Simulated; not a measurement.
input.yaml

```yaml
crystal:
  lattice:
    - [3.7125143199, 0.0, 0.0]
    - [-1.85625716, 3.215131713, 0.0]
    - [0.0, 0.0, 12.1552212056]
  atoms:
    - { symbol: Pr, position: [0.0, 1.0, 1.0], spin: 2.538 }
    - { symbol: Pr, position: [0.0, 1.0, 0.5], spin: 2.538 }
    - { symbol: Pr, position: [0.3333333333, 0.6666666667, 0.75], spin: 2.547 }
    - { symbol: Pr, position: [0.6666666667, 0.3333333333, 0.25], spin: 2.547 }
hamiltonian:
  xc: rpbe
  pseudopotentials:
    kind: paw
    paw:
      Pr: "pseudopotentials/Pr.paw"
basis:
  ecutwfc: 420
  fft_grid_basis: typed
kpoints:
  mp_grid: { grid: [13, 13, 4], shift: [0, 0, 0] }
magnetization:
  spin_polarized: true
scf:
  occupations: { method: fermi_dirac, width: 0.05 }
```

Output

```
band count auto-derived: 59 (N_el = 52.0; filled up to band 26; 38 by the electrons, moments and atoms)
Engine: dft, x86_64-unknown-linux-gnu
Pseudopotentials: kind: paw
Pseudopotential: Pr, paw, valence charge 13, recommended cutoff 420 eV (normal) 
Functional definition: RPBE
  parameter kappa = 0.804
  parameter beta = 0.06672455060314922
  exchange = rpbe_x(kappa = kappa, mu = beta*pi^2/3)
  correlation = pbe_c(beta = beta)
Crystal: 4 atoms, lattice volume = 145.087 Å³
Basis set: ecut = 420 eV, 2837 PW (Γ)
Bands: 59, of which v1, the nominal top of the filled ones, is band 26 counted from 1 (25 counted from 0)
Symmetry: 24 space group operations
Space group: P63/mmc (ITA 194), of the structure as read, at distance tolerance 5.3e-5 Å
Magnetic group: BNS 194.263 (UNI 1493), of the structure as read, at distance tolerance 5.3e-5 Å
k-points: 63 of 676
Non-local potential: Pr, projectors of the file, l = 0: 3, l = 1: 2, l = 2: 2, l = 3: 3
PAW form: soft (Blöchl's): semilocal exchange-correlation on the pseudo side does not see the compensation charge
PAW frozen core: Pr, regenerated for the run's functional, and the local potential with it (the file was generated under x = pbe(κ = 0.804, μ = 0.2195149727645171), c = pbe(β = 0.06672455060314922))
PAW one-centre angular grid: Pr, 590 points (default); XC on 64 Gauss nodes
Initial density: superposition of atomic densities (chi_scale 0.1, normalization cell)
Starting moments: Σ|m| = 10.17 μB on 4 of 4 sites
Initial wavefunctions: pseudopotential atomic-orbital guess
Functional: x = rpbe, c = pbe(β = 0.06672455060314922)
iter 1 solved again at ethr=4.87e-4 eV; its pass at ethr=3.10e-3 eV (dr2=2.53e-1 eV) is discarded
SCF iter   1: F=—  HF=-27775.286450 eV  |F-HF|=—  |Δ(HF+E_count)|=         —  Δρ=3.38e-2 (↑3.03e-2 ↓3.38e-2)  dr2=2.58e-1  dr2_m=1.31e0  M=9.928 μB ∫|m|=9.928 μB  β_m=0.30  ethr=4.87e-4  ⟨swp⟩=1.2  Hψ=32335  notcnv=0
Mixer restart at iter 1: flushing history
spin=Collinear: Kerker preconditioning applied to the charge; magnetization (m = ρ↑ − ρ↓) channel mixes plain (no charge-response kernel on spin).
SCF iter   2: F=—  HF=-27775.956657 eV  |F-HF|=—  |Δ(HF+E_count)|=         —  Δρ=2.42e-2 (↑2.35e-2 ↓2.42e-2)  dr2=6.65e-2  dr2_m=7.42e-1  M=10.091 μB ∫|m|=10.091 μB  β_m=0.30  ethr=4.87e-4  ⟨swp⟩=2.0  Hψ=13443  notcnv=0
...
SCF 7 converged in 8 iterations: F = -27777.770528 eV  dr2 = 3.30e-9
SCF converged after 3 iterations
Stability not told: the lowest value that the SCF's own minimisation read on its close, -1.4e-2 (residual 1.2e-2), is negative, and the SCF did not go on along it: a lower state can lie there
Magnetization: 10.9794 μB (31.4897 up, 20.5103 down)
Absolute magnetization: 10.9794 μB (∫|ρ↑−ρ↓|, with the PAW one-centre terms)
Spin contamination: 0.0445 ħ² per cell (⟨S²⟩ above its minimum at these occupations)
Per-site moments (μB) at R_I (Å): [(2.5157855775540616, 1.531412156971394), (2.515785577554064, 1.531412156971394), (2.4995096477616774, 1.531412156971394), (2.499509647761679, 1.531412156971394)]
Free energy (F): -27777.770528 eV
Harris-Foulkes:  -27777.770528 eV  (|F-HF|=5.78e-8)
Internal energy: -27777.579873 eV  (E = F + TS)
E sigma→0 (E₀):  -27777.675200 eV
Entropy (-TS):   -0.190655 eV (-47.664 meV/atom)
Fermi energy:    11.463594 eV
--- Per-component energies (eV) ---
  E_band       = -122.321563
  E_kinetic    = 1353.387550
  E_local      = -2532.339088  (includes V_loc(G=0)·N_el)
  E_nonlocal   = 278.548711
  E_hartree    = 882.109446
  E_xc         = -884.350718
  E_vxc        = -966.244550  (∫ρ·V_xc dr)
  E_paw        = -22627.970121  (= ΣΔE_a)
  E_vpaw       = -19.892986  (= ΣTr[D̂ρ^β])
  E_aug_tail   = -0.000000  (compensation charges beyond the density's cutoff)
  E_ewald      = -4246.614197
  E_core_change = -0.351456  (= ΣΔE_core)
  E_smearing   = -0.190655  (= −TS)
  E_closure    = 0.000000  (closes the sum)
  Σ components = -27777.770528   (vs F -27777.770528, Δ=0.00e0)
--- Band table (eV; the first three rows and the last of 378) ---
  k-point 0 ↑: bands = ["-24.6365", "-24.5698", "-24.5697", "-24.5016", "-7.2048", "-6.6833", "-6.6778", "-6.2337", "-6.2247", "-6.1715", "-6.1595", "-6.1593", "-6.1495", "-6.0924", "-6.0918", "-6.0827", "7.6298", "8.9893", "8.9930", "9.4616", "10.9445", "11.0189", "11.0472", "11.0900", "11.1265", "11.1794", "11.2316", "11.3049", "11.3129", "11.3295", "11.3387", "11.3482", "11.9188", "11.9524", "11.9699", "11.9776", "12.0010", "12.0647", "12.0762", "12.0960", "12.1894", "12.2029", "12.2127", "12.2190", "12.3472", "12.3521", "12.3749", "12.3975", "12.4831", "12.5403", "12.7938", "12.8045", "12.8572", "12.8737", "12.9274", "13.3589", "13.3630", "13.4790", "13.4795"]
  k-point 1 ↑: bands = ["-24.6314", "-24.5954", "-24.5438", "-24.5068", "-7.1666", "-6.8872", "-6.4655", "-6.2282", "-6.2194", "-6.1938", "-6.1818", "-6.1491", "-6.1273", "-6.1267", "-6.0972", "-6.0882", "7.7426", "8.5173", "9.3204", "9.4650", "10.9680", "11.0123", "11.0514", "11.1124", "11.1448", "11.1878", "11.2322", "11.3065", "11.3123", "11.3154", "11.3394", "11.3463", "11.9263", "11.9519", "11.9701", "11.9711", "12.0314", "12.0821", "12.0853", "12.1023", "12.1771", "12.1881", "12.1887", "12.1958", "12.3483", "12.3519", "12.3702", "12.3839", "12.5589", "12.6144", "12.8612", "12.8626", "12.8729", "12.9311", "12.9459", "13.2813", "13.2816", "13.3402", "13.3903"]
  k-point 2 ↑: bands = ["-24.6171", "-24.6171", "-24.5217", "-24.5217", "-7.0564", "-7.0564", "-6.2770", "-6.2770", "-6.2119", "-6.2119", "-6.2044", "-6.2044", "-6.1123", "-6.1123", "-6.1037", "-6.1037", "8.0603", "8.0603", "9.4473", "9.4473", "10.9953", "10.9953", "11.0812", "11.0812", "11.1958", "11.1958", "11.2676", "11.2676", "11.3098", "11.3098", "11.3423", "11.3423", "11.9430", "11.9430", "11.9667", "11.9667", "12.0935", "12.0935", "12.1039", "12.1039", "12.1526", "12.1526", "12.1694", "12.1694", "12.3508", "12.3508", "12.3695", "12.3695", "12.7174", "12.7174", "12.9200", "12.9200", "12.9935", "12.9935", "13.0050", "13.0050", "13.2243", "13.2243", "13.2323"]
  k-point 188 ↓: bands = ["-23.3827", "-23.3710", "-23.3538", "-23.3421", "-6.3050", "-6.2767", "-6.1575", "-6.1271", "-5.7230", "-5.6656", "-5.5955", "-5.5446", "-5.4831", "-5.4152", "-5.3994", "-5.3512", "10.1664", "10.2762", "10.6149", "10.8305", "11.1385", "11.2853", "12.1490", "12.2552", "12.6866", "12.7285", "12.8397", "12.9294", "12.9363", "12.9368", "12.9650", "12.9657", "12.9776", "12.9886", "12.9937", "13.0093", "13.0422", "13.0479", "13.1285", "13.1673", "13.3987", "13.4465", "13.5702", "13.5776", "13.6091", "13.6200", "13.6368", "13.6929", "13.6970", "13.7009", "13.7681", "13.7740", "13.8316", "13.9197", "14.1658", "14.3245", "14.8736", "15.0336", "15.9485"]
```

The f occupation was not exhaustively searched.

Timing: the run behind this (4 atoms in its input) took 20 min of wall time on 4 threads (processor not recorded). The program was a development build.
